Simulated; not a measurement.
**Al2InN3: rattling a relaxed structure**

The cell was found from a structure generator's guess, not taken from experiment.

Theory: DFT PBE, scalar-relativistic, plane waves, PAW. Settings: cutoff 420 eV, Γ-centred mesh 12×12×4 on the computed 6-atom cell, Gaussian smearing of 0.02 eV; no spin polarisation.

The cell below (6 atoms, space group P-3m1 (No. 164)) is relaxed within its symmetry.

```yaml
crystal:
  lattice:
    - [3.02738, 0.00000, 0.00000]
    - [-1.51369, 2.62179, 0.00000]
    - [0.00000, 0.00000, 7.51825]
  atoms:
    - { symbol: Al, position: [0.33333, 0.66667, 0.15551] }
    - { symbol: Al, position: [0.66667, 0.33333, 0.84449] }
    - { symbol: In, position: [0.00000, 0.00000, 0.50000] }
    - { symbol: N, position: [0.33333, 0.66667, 0.69684] }
    - { symbol: N, position: [0.66667, 0.33333, 0.30316] }
    - { symbol: N, position: [0.00000, 0.00000, 0.00000] }
```

For the test a repeat of it with 12 atoms (edges 3.03, 3.03, 15.04 Å) was strained at random (σ = 1.5 % a component), the atoms were moved at random (σ = 0.10 Å), and all was relaxed again on a coarse 6×6×1 mesh (in the run’s order of axes) with 0.10 eV smearing, with no symmetry imposed.

Problem. Does it come back?

Solution. It returns, within 1 meV/atom of the unmoved cell on that mesh and with the same symmetry when read at 0.1 Å (C2/m at 0.01 Å, so small strains and shifts remain). No instability shows in this cell; modes of other wave vectors, which need another repeat, aren't tested. Another cell of Al2InN3 relaxed alike, in I-4m2, lies 253 meV/atom lower, so this cell isn't the stable form at this level.

Wall-clock times, where recorded: PBE single point (12 atoms), 2.2 s; PBE cell relaxation (3 runs, 6 to 12 atoms), 20 to 89 s each. They ran on one thread of Arm Neoverse V2. Launch command: `dft run input.yaml --threads 1 --pin off --max-ram 2560MiB --backend cpu --events-out ev --progress --plain --runs-dir out`. Each time covers all that its run computed. The hosts were shared with other jobs. The program was a development build.
